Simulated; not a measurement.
All numbers below come from DFT PBE, scalar-relativistic, plane waves, PAW. All cells share a 420 eV cutoff and Γ-centred k meshes spaced at most about 0.3 Å⁻¹ (about 0.25 or finer for metals, 2π included). No spin polarisation.

Each guess is relaxed in cell and atoms at zero pressure, on a coarse mesh first where it starts far from rest and then on a converged one. The steps can't lower the symmetry of the start, but it can rise. Energies are static (0 K, no zero-point motion).

Two unrelaxed guesses for B3C:

Guess 1.

```cif
data_structure
_symmetry_space_group_name_H-M 'Pm-3m'
_symmetry_Int_Tables_number 221
_cell_length_a 3.2418
_cell_length_b 3.2418
_cell_length_c 3.2418
_cell_angle_alpha 90.000
_cell_angle_beta 90.000
_cell_angle_gamma 90.000
_cell_volume 34.07
loop_
_atom_site_label
_atom_site_type_symbol
_atom_site_symmetry_multiplicity
_atom_site_Wyckoff_symbol
_atom_site_fract_x
_atom_site_fract_y
_atom_site_fract_z
_atom_site_occupancy
B1 B 3 c 0.00000 0.50000 0.50000 1
C1 C 1 a 0.00000 0.00000 0.00000 1
```

Guess 2.

```cif
data_structure
_symmetry_space_group_name_H-M 'P4/mmm'
_symmetry_Int_Tables_number 123
_cell_length_a 3.5968
_cell_length_b 3.5968
_cell_length_c 3.1089
_cell_angle_alpha 90.000
_cell_angle_beta 90.000
_cell_angle_gamma 90.000
_cell_volume 40.22
loop_
_atom_site_label
_atom_site_type_symbol
_atom_site_symmetry_multiplicity
_atom_site_Wyckoff_symbol
_atom_site_fract_x
_atom_site_fract_y
_atom_site_fract_z
_atom_site_occupancy
B1 B 1 c 0.50000 0.50000 0.00000 1
B2 B 2 e 0.00000 0.50000 0.50000 1
C1 C 1 a 0.00000 0.00000 0.00000 1
```

Task: Which guess leads to the lower structure, and by how much?

Result: Guess 2 ends lower, by 23 meV/atom. Guess 1: Pm-3m at 8.5 Å³/atom → Pm-3m (Cu3Au (L1_2) type) at 6.2 Å³/atom; Guess 2: P4/mmm at 10.1 Å³/atom → P4/mmm at 6.2 Å³/atom. Counting B atoms around C (those within 1.25 times the shortest such distance or 1.15 times the sum of covalent radii; the shortest distance is added where it is long for a bond), the end of guess 1 has C 12 from 2.1 Å and the end of guess 2 has C 12 from 2.0 Å. End of guess 1. Conventional cell: a = 2.909 Å. B is surrounded by 4 C at 2.06 Å and 8 B at 2.06 Å; C is surrounded by 12 B at 2.06 Å. End of guess 2. Conventional cell: a = 3.010 Å, c = 2.729 Å. B on a site of symmetry 4/mmm is surrounded by 8 B at 2.03 Å and 4 C at 2.13 Å; B on a site of symmetry mmm has 4 C at 2.03 Å and 8 B at 2.03–2.13 Å; around C lie 12 B at 2.03–2.13 Å.

Ends held by symmetry can be saddle points. Neither end is the lowest form computed: that has space group R-3m (No. 166) and lies 1.93 eV/atom below the better end. Even the lowest of the cells shown lies +2.23 eV/atom against the elements. For metals, differences of a few meV/atom aren't resolved. In Pm-3m, P4/mmm an odd number of electrons in the primitive cell allows no gap without spin; a larger cell or a magnetic state could open one. Some types were kept out of the candidates beforehand, so the set may lack a known form.
